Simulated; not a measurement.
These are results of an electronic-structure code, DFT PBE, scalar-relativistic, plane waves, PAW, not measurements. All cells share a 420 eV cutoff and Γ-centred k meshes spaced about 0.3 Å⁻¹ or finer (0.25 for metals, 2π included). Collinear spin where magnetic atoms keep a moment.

All energies are static (0 K, no zero-point motion).

Two forms of CrB₃P₄ were relaxed alike.

1. (ferromagnetic moments up to 2.1 μB) Space group P-43m (No. 215), cubic, a = 4.771 Å. Cr has 4 P at 2.21 Å; around B lie 4 P at 2.02 Å; around P lie 3 B at 2.02 Å and 1 Cr at 2.21 Å.

2. (no moments) Space group P-43m (No. 215), cubic, a = 4.572 Å. Cr is surrounded by 4 P at 2.20 Å and 6 B at 2.29 Å; B is surrounded by 4 P at 2.06 Å and 2 Cr at 2.29 Å; P has 3 B at 2.06 Å and 1 Cr at 2.20 Å.

Question: Which form is favoured at zero pressure, and by what margin per atom?

Answer: Cell 1 is lower, by 144 meV/atom. Cell 1 has Cr and B ordered on zinc blende sites, space group P-43m (No. 215), 13.6 Å³/atom and no gap on its mesh; cell 2 has space group P-43m (No. 215), 11.9 Å³/atom and no gap. Their magnetic states differ too, which can make part of the margin. The lower one is the more open, so pressure narrows the difference. Both come from trial cells of a structure search.

Another magnetic order may lie lower. Trial moments fell under 0.15 μB along the way in P-43m; another start might hold them. With atoms moved at random, cell 1 came back. Cell 2 had no clear such test and can be a saddle point.

Wall times, where recorded: PBE cell relaxation (3 runs, 8 atoms), 20 to 69 s each on one thread; PBE phonon run, 4.2 min on 3 threads. They ran on Intel Xeon Platinum 8488C (Sapphire Rapids). Launch command of the longest: `dft run input.yaml --threads 3 --pin off --max-ram 7680MiB --backend cpu --events-out ev --progress --plain --runs-dir out`. The times give a sense of scale, and aren't a controlled comparison. The hosts were shared with other jobs. The program was a development build.
